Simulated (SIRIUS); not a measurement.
Set up this calculation in SIRIUS 7.10.0, as the native input.

| Quantity | Value |
| --- | --- |
| Task | single point |
| Functional | PBE |
| Potentials or basis | PseudoDojo 0.4.1 PBE standard (scalar relativistic) |
| Cutoff | 1127 eV |
| Density cutoff | 4507 eV |
| k mesh | 9 × 9 × 6 |
| Occupations | fermi-dirac, width 0.05 eV |
| Spin | no spin polarisation |
| Libxc names | ["XC_GGA_X_PBE", "XC_GGA_C_PBE"] |
| Energy tol | 1e-08 Ha |
| Density tol | 1e-06 |
| Mixer | anderson |
| Mixing beta | 0.7 |
| Max scf | 100 |
| Radial cutoff for the potentials' integrals | 6.5 bohr |

The system is AgAu.

```
CELL_PARAMETERS angstrom
2.91800 0.00000 0.00000
0.00000 2.91800 0.00000
0.00000 0.00000 4.18952
ATOMIC_POSITIONS crystal
Ag 0.00000 0.00000 0.00000
Au 0.50000 0.50000 0.50000
```

The cell was built by a generator and needn't be a form met in nature.

The input as run:

sirius.json

```json
{
  "control": {
    "processing_unit": "cpu",
    "verbosity": 2,
    "num_bands_to_print": 28,
    "print_forces": true,
    "print_stress": true
  },
  "parameters": {
    "electronic_structure_method": "pseudopotential",
    "xc_functionals": ["XC_GGA_X_PBE", "XC_GGA_C_PBE"],
    "gk_cutoff": 9.1,
    "pw_cutoff": 18.2,
    "ngridk": [9, 9, 6],
    "shiftk": [0, 0, 0],
    "smearing": "fermi_dirac",
    "smearing_width": 0.0018374661,
    "num_bands": 28,
    "num_mag_dims": 0,
    "num_dft_iter": 100,
    "energy_tol": 1e-08,
    "density_tol": 1e-06
  },
  "iterative_solver": {
    "type": "davidson",
    "min_tolerance": 1e-09,
    "tolerance_scale": [0.1, 0.25]
  },
  "mixer": {
    "type": "anderson",
    "beta": 0.7,
    "max_history": 8
  },
  "settings": {
    "tol_ne": 1e-10,
    "pseudo_grid_cutoff": 6.5
  },
  "unit_cell": {
    "lattice_vectors": [
      [5.514220831658, 0.0, 0.0],
      [0.0, 5.514220831658, 0.0],
      [0.0, 0.0, 7.917045393642]
    ],
    "atom_coordinate_units": "lattice",
    "atom_types": ["Ag", "Au"],
    "atom_files": {
      "Ag": "Ag.json",
      "Au": "Au.json"
    },
    "atoms": {
      "Ag": [
        [0.0, 0.0, 0.0]
      ],
      "Au": [
        [0.5, 0.5, 0.5]
      ]
    }
  }
}
```

Potentials or basis: PseudoDojo 0.4.1 PBE standard (scalar relativistic).

Run with:

```console
$ upf_to_json Ag.upf
$ upf_to_json Au.upf
$ OMP_NUM_THREADS=1 sirius.scf --input=sirius.json --output=out.json --task=0
```

It gave:

```yaml
Pressure: -0.2 GPa
Band_gap_on_the_k_mesh: none (metal or under the smearing width)
```

It took 100 s on 1 thread of Arm Neoverse V1, on a shared host, peak memory 0.61 GiB.
